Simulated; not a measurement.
**How far is this In₂O₃ from the hull?**

Method: DFT PBE, scalar-relativistic, plane waves, PAW. All cells share a 420 eV cutoff and Γ-centred k meshes spaced at most about 0.3 Å⁻¹ (2π included). No spin polarisation.

Energies over the elements count from the elements' standard structures at the same level (O₂ as a molecule), with no fitted energy shifts.

All energies are static (0 K, no zero-point motion).

The competitors are the elements and 1 reference phase of this chemical system (from databases or known types: In2O3), relaxed at the same level; other known phases may be missing.

The candidate was reached from: Rh2O3 type (R-3c).

```cif
data_structure
_symmetry_space_group_name_H-M 'P 1'
_symmetry_Int_Tables_number 1
_cell_length_a 5.8791
_cell_length_b 5.8791
_cell_length_c 5.8791
_cell_angle_alpha 56.613
_cell_angle_beta 56.613
_cell_angle_gamma 56.613
_cell_volume 132.44
loop_
_atom_site_label
_atom_site_type_symbol
_atom_site_fract_x
_atom_site_fract_y
_atom_site_fract_z
_atom_site_occupancy
In1 In 0.35720 0.35720 0.35720 1
In2 In 0.14280 0.14280 0.14280 1
In3 In 0.64280 0.64280 0.64280 1
In4 In 0.85720 0.85720 0.85720 1
O1 O 0.54655 0.95345 0.25000 1
O2 O 0.25000 0.54655 0.95345 1
O3 O 0.95345 0.25000 0.54655 1
O4 O 0.45345 0.04655 0.75000 1
O5 O 0.75000 0.45345 0.04655 1
O6 O 0.04655 0.75000 0.45345 1
```

Problem. Where does it stand against these competitors?

Solution. Not the lowest form: another structure of the same formula lies lower. Its formation energy is -1.527 eV/atom. The lowest competing phase at this composition is this:

```csv
phase,space group,source,share of atoms,ΔE_f (eV/atom)
In2O3,Ia-3 (No. 206),Materials Project,1.0000,-1.556
```

The candidate lies 29 meV/atom above this phase. The same end was reached from a cell as deposited in COD. That margin is within the range where metastable phases are often made. Whether it is a true minimum wasn't tested by phonons. It has the corundum type.
